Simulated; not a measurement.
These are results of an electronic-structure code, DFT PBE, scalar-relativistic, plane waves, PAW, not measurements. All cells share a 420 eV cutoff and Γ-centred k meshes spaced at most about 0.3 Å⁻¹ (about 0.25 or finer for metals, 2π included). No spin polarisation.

These are static total energies at zero pressure.

Two relaxed structures of Ge5As:

A.

```xyz
6
Lattice="8.9901 0.0000 0.0000 -4.4950 7.7856 0.0000 0.0000 0.0000 2.5279" Properties=species:S:1:pos:R:3 pbc="T T T"
Ge    0.0000    5.1904    1.2640
Ge    4.4950    2.5952    1.2640
Ge    4.4950    0.0000    1.2640
Ge   -2.2475    3.8928    1.2640
Ge    2.2475    3.8928    1.2640
As    0.0000    0.0000    1.2640
```

B.

```xyz
6
Lattice="0.0000 3.9233 3.9233 3.9233 0.0000 3.9233 3.9233 3.9233 0.0000" Properties=species:S:1:pos:R:3 pbc="T T T"
Ge    4.9048    4.9048    2.9418
Ge    2.9418    4.9048    4.9048
Ge    5.8850    5.8850    5.8850
Ge    2.9418    2.9418    2.9418
Ge    4.9048    2.9418    4.9048
As    0.0000    0.0000    0.0000
```

Question: Which is lower in energy, and by how much?

Answer: B is lower, by 194 meV/atom. A has space group P6/mmm (No. 191), 29.5 Å³/atom and no gap on its mesh; B has space group F-43m (No. 216), 20.1 Å³/atom and no gap. Counting Ge atoms around As (those within 1.25 times the shortest such distance or 1.15 times the sum of covalent radii; a plus sign parts nearer from farther groups; the shortest distance is added where it is long for a bond), A has As 6+18 from 4.5 Å and B has As 16 from 3.3 Å. A holds Ge–Ge bonds in all directions (shortest 2.53 Å) and As–As chains (shortest 2.53 Å); in B the shortest Ge–Ge distance is 2.77 Å, near bonding range too and the shortest As–As distance is 5.55 Å. The denser one is the lower, and pressure would at first widen the difference. Even the lower one lies +0.47 eV/atom against the reference forms of the elements (uncorrected), so neither is stable at this level. In A, Ge on a site of symmetry -6m2 has 5 Ge at 2.53–2.60 Å; Ge on a site of symmetry mmm is surrounded by 4 Ge at 2.53–2.60 Å; As is surrounded by 2 As at 2.53 Å. In B, Ge on a site of symmetry 3m is surrounded by 6 Ge at 2.77–2.78 Å, 3 As at 3.25 Å and 3 Ge at 3.25 Å; Ge on a site of symmetry -43m is surrounded by 12 Ge at 3.25 Å and 4 As at 3.40 Å; around As lie 16 Ge at 3.25–3.40 Å. Both come from invented guesses. The lowest form computed isn't among them: it has space group R-3m (No. 166), 21.0 Å³/atom and lies 46 meV/atom below the best shown.

Cells relaxed within their symmetry can be saddle points. Some structure types and database cells were kept out of the candidates from the start, so a known form may be missing.
